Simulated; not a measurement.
The calculation used DFT PBE, scalar-relativistic, plane waves, PAW. Settings: cutoff 420 eV, Γ-centred meshes spaced at most about 0.3 Å⁻¹, and about 0.25 Å⁻¹ or finer for metals (2π included), Gaussian smearing. No spin polarisation.

All energies are static (0 K, no zero-point motion).

Two relaxed structures of Hf4Te:

A.

Space group P4/nbm:1 (No. 125). a = 6.540 Å, b = 6.540 Å, c = 5.511 Å, α = 90.00°, β = 90.00°, γ = 90.00°
```json
{"atom": "Hf", "site": "8m", "symmetry": "..m", "x": "0.6524", "y": "0.8476", "z": "0.2764"}
{"atom": "Te", "site": "2a", "symmetry": "422", "x": "0.5000", "y": "0.5000", "z": "0.0000"}
```

B.

Space group P4/nmm:1 (No. 129). a = 3.760 Å, b = 3.760 Å, c = 17.166 Å, α = 90.00°, β = 90.00°, γ = 90.00°
```tsv
atom	site	symmetry	x	y	z
Hf	2c	4mm	0.0000	0.5000	0.7276
Hf	2c	4mm	0.5000	0.0000	0.6417
Hf	2c	4mm	0.5000	0.0000	0.8295
Hf	2c	4mm	0.0000	0.5000	0.5495
Te	2c	4mm	0.0000	0.5000	0.9077
```

Question: Which form is favoured at zero pressure, and by what margin per atom?

Answer: B is lower, by 97 meV/atom. A has space group P4/nbm (No. 125), 23.6 Å³/atom and no gap on its mesh; B has space group P4/nmm (No. 129), 24.3 Å³/atom and no gap. Counting Hf atoms around Te (those within 1.25 times the shortest such distance or 1.15 times the sum of covalent radii, 1.27 where that leaves under three), A has Te 8 and B has Te 5. In A, around Hf lie 1 Hf at 2.82 Å, 2 Te at 2.91 Å, 3 Hf at 3.05–3.17 Å and 7 Hf at 3.51–3.64 Å; Te has 8 Hf at 2.91 Å. In B, Hf on its first site is surrounded by 9 Hf at 3.04–3.18 Å, 1 Te at 3.09 Å and 4 Hf at 3.76 Å; around Hf on its second site lie 10 Hf at 3.04–3.28 Å and 4 Hf at 3.76 Å; Te has 5 Hf at 2.98–3.09 Å; 2 more sites not described. Both come from invented guesses.

These runs have no spin–orbit coupling, which can matter for Hf and Te. Cells relaxed within their symmetry can be saddle points.
